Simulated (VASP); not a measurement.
**A VASP 6.6.1 relaxation on Mg2Sn**

INCAR

```
NSW = 40
ISMEAR = 2
ISIF = 3
SIGMA = 0.005
LWAVE = .FALSE.
LASPH = .TRUE.
NELM = 95
PREC = Accurate
EDIFFG = -5E-3
LCHARG = .FALSE.
GGA = CA
IBRION = 2
ENCUT = 600
EDIFF = 1E-7
LREAL = .FALSE.
NBANDS = 16
```

KPOINTS

```
KPOINTS created by Atomic Simulation Environment
0
Gamma
6 6 6
0 0 0
```

POSCAR

```
Sn Mg
 1.0000000000000000
    -0.0000000000000000    3.4073116633439788    3.4073116633439788
     3.4073116633439788   -0.0000000000000000    3.4073116633439788
     3.4073116633439788    3.4073116633439788   -0.0000000000000000
 Sn  Mg
   1   2
Cartesian
  0.0000000000000000  0.0000000000000000 -0.0000000000000000
  1.7036558316719894  1.7036558316719894  1.7036558316719894
  5.1109674950159683  5.1109674950159683  5.1109674950159683
```

The recommended LDA PAW datasets give the neutral cell 18 valence electrons.

Command

```
mpirun -np 1 vasp_std
```

Q: Predict the outcome of this run.

A: It converged. Results: relaxed cell vector lengths 4.703, 4.703, 4.703 Å; relaxed cell volume 73.57 Å³.

OSZICAR

```
N       E                     dE             d eps       ncg     rms          rms(c)
DAV:   1     0.948510454945E+02    0.94851E+02   -0.90944E+03   512   0.126E+03
DAV:   2    -0.120295265130E+01   -0.96054E+02   -0.92803E+02   552   0.304E+02
DAV:   3    -0.903527702137E+01   -0.78323E+01   -0.77926E+01   656   0.763E+01
DAV:   4    -0.924156823898E+01   -0.20629E+00   -0.20627E+00   648   0.135E+01
DAV:   5    -0.924943370537E+01   -0.78655E-02   -0.78654E-02   768   0.236E+00    0.333E+00
DAV:   6    -0.893542513791E+01    0.31401E+00   -0.27537E-01   648   0.204E+00    0.177E+00
DAV:   7    -0.885707778397E+01    0.78347E-01   -0.22097E-01   632   0.258E+00    0.448E-01
DAV:   8    -0.885588353811E+01    0.11942E-02   -0.23060E-02   648   0.158E+00    0.219E-01
DAV:   9    -0.885564249954E+01    0.24104E-03   -0.39181E-03   640   0.610E-01    0.686E-02
DAV:  10    -0.885542529998E+01    0.21720E-03   -0.48912E-04   664   0.118E-01    0.281E-02
...
       N       E                     dE             d eps       ncg     rms          rms(c)
DAV:   1    -0.982766969353E+01   -0.97225E+00   -0.16673E+01   608   0.530E+01    0.506E+00
DAV:   2    -0.905772130542E+01    0.76995E+00   -0.15002E+00   624   0.181E+01    0.209E+00
DAV:   3    -0.892327747624E+01    0.13444E+00   -0.30079E-01   624   0.745E+00    0.468E-01
DAV:   4    -0.891248916688E+01    0.10788E-01   -0.12877E-02   624   0.838E-01    0.128E-01
DAV:   5    -0.891144564143E+01    0.10435E-02   -0.49735E-04   648   0.163E-01    0.496E-02
DAV:   6    -0.891105617849E+01    0.38946E-03   -0.24012E-04   720   0.155E-01    0.160E-02
DAV:   7    -0.891105508380E+01    0.10947E-05   -0.37180E-06   664   0.210E-02    0.570E-03
DAV:   8    -0.891105508561E+01   -0.18106E-08   -0.28529E-07   576   0.557E-03
   2 F= -.89110551E+01 E0= -.89110551E+01  d E =-.556376E-01
```

```csv
ionic step,ΔE (meV/atom),volume (Å³),largest force (eV/Å),pressure (GPa),electronic steps
1,0.0,79.12,0.000,-3.01,14
2,-18.5,73.57,0.000,-0.01,8
```

On sound settings the LDA relaxation ends at 73.56 Å³.

The VASP run behind this (3 atoms in its input) took 46 s of wall time on one MPI rank of Intel Xeon Platinum 8488C. The host was shared with other jobs, which can slow a run.
